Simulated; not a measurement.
Kick test of a cell of BP

The structure comes from a generated guess, relaxed at this level; another structure or a mixture of phases may lie lower.

Level of theory: DFT PBE, scalar-relativistic, plane waves, PAW. Settings: cutoff 420 eV, Γ-centred mesh 6×6×12 on the computed 8-atom cell, Gaussian smearing of 0.10 eV; no spin polarisation.

The cell below (8 atoms, space group P-6m2 (No. 187)) is relaxed within its symmetry.

```
CELL_PARAMETERS angstrom
8.26817 0.00000 0.00000
-4.13409 7.16045 0.00000
0.00000 0.00000 3.11852
ATOMIC_POSITIONS crystal
B 0.53354 0.06708 0.00000
B 0.93292 0.46646 0.00000
B 0.53354 0.46646 0.00000
B 0.33333 0.66667 0.50000
P 0.46628 0.93257 0.50000
P 0.06743 0.53372 0.50000
P 0.46628 0.53372 0.50000
P 0.66667 0.33333 0.00000
```

For the test it was strained at random (σ = 1.5 % a component), the atoms were moved at random (σ = 0.15 Å), and all was relaxed again on a coarse 8×3×3 mesh (in the run’s order of axes) with 0.20 eV smearing, with no symmetry imposed.

Question: Is the structure stable against such a distortion?

Answer: It returns, within 1 meV/atom of the unmoved cell on that mesh and with the same symmetry when read at 0.1 Å (Amm2 at 0.01 Å, so small strains and shifts remain). So it is stable against the distortions that fit this cell and that this random move excites. Modes that don't fit the cell aren't tested. Another cell of BP relaxed alike, in P3_121, lies 0.43 eV/atom lower, so this cell isn't the stable form at this level.

Wall time of the runs, where recorded: PBE single point (8 atoms), 5.3 s; PBE cell relaxation (3 runs, 8 to 12 atoms), 97 s to 2.1 min each. They ran on one thread of Arm Neoverse N1 or Arm Neoverse V1. Launch command: `dft run input.yaml --threads 1 --pin off --max-ram 2560MiB --backend cpu --events-out ev --progress --plain --runs-dir out`. This isn't a like-for-like benchmark. The hosts were shared, and the program was a development build.
